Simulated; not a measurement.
Mg started in the widest void in rocksalt MgO, 65 atoms, charge +2

All numbers come from an electronic-structure code (PAW, plane waves, no spin–orbit coupling) at the single k point (¼, ¼, ¼) without its symmetry partners. The atoms were relaxed with PBEsol in a fixed cell; other functionals are single points on those atoms unless said otherwise. The valence top and gap of the host come from its small cell on a dense mesh, with the band extrema sought between the mesh points, lined up by the mean potential, PBEsol gap 4.62 eV, HSE06 gap 6.46 eV. The charge correction uses an assumed dielectric constant of 9.8.

Cell: a = 8.429 Å, b = 8.429 Å, c = 8.429 Å, α = 90.00°, β = 90.00°, γ = 90.00°.

Nearest atoms after relaxation, from the placed atom (for vacancies from the middle of the vacant sites): O at 1.84 Å, O at 1.84 Å, O at 1.84 Å, O at 1.84 Å, Mg at 2.27 Å, Mg at 2.27 Å, Mg at 2.27 Å, Mg at 2.27 Å.

Chemical potentials μ are those of reference phases of the elements at zero temperature by the same functional (the usual solids, diamond for C, grey Sn, and the molecules H2, N2, O2, F2, Cl2, Br2 and S8).

```csv
functional,E(defect) − E(host) − Σ nμ + q·E_VBM (eV),monopole (eV),alignment (eV),formation energy at E_F = VBM (eV),moment (μB),"wall time, shared host"
PBEsol,-0.18,0.99,0.36,1.17,0 (no spin),17 s on 8 threads of EPYC 9R45 (relaxation)
```

Estimate the formation energy and moment that HSE06 gives on these atoms.

-0.95 eV at E_F = VBM (-2.32 eV before the monopole term 0.99 eV and the alignment 0.38 eV), moment 0 (no spin).

How does the monopole term follow by hand for this cubic cell?

q²·α·e²/(4πε₀)/(2εL) with the Madelung constant α = 2.837 and e²/4πε₀ = 14.40 eV·Å: 4 × 2.837 × 14.40 / (2 × 9.8 × 8.429) = 0.99 eV.

HSE06 one-electron levels near the gap (the ten most localised at most), from the host's valence top, not corrected for the charge's images:

```
level (eV)  spin  filling  atoms sharing it  element of the atom with most weight
     -0.04  both     2.00              29.0                                spread
     -0.04  both     2.00              29.0                                spread
```

All elements are taken at their own reference at once; growth conditions shift these energies, within the limits that competing phases set.

One k point and a cell of this size can leave errors of several tenths of an eV in such numbers.
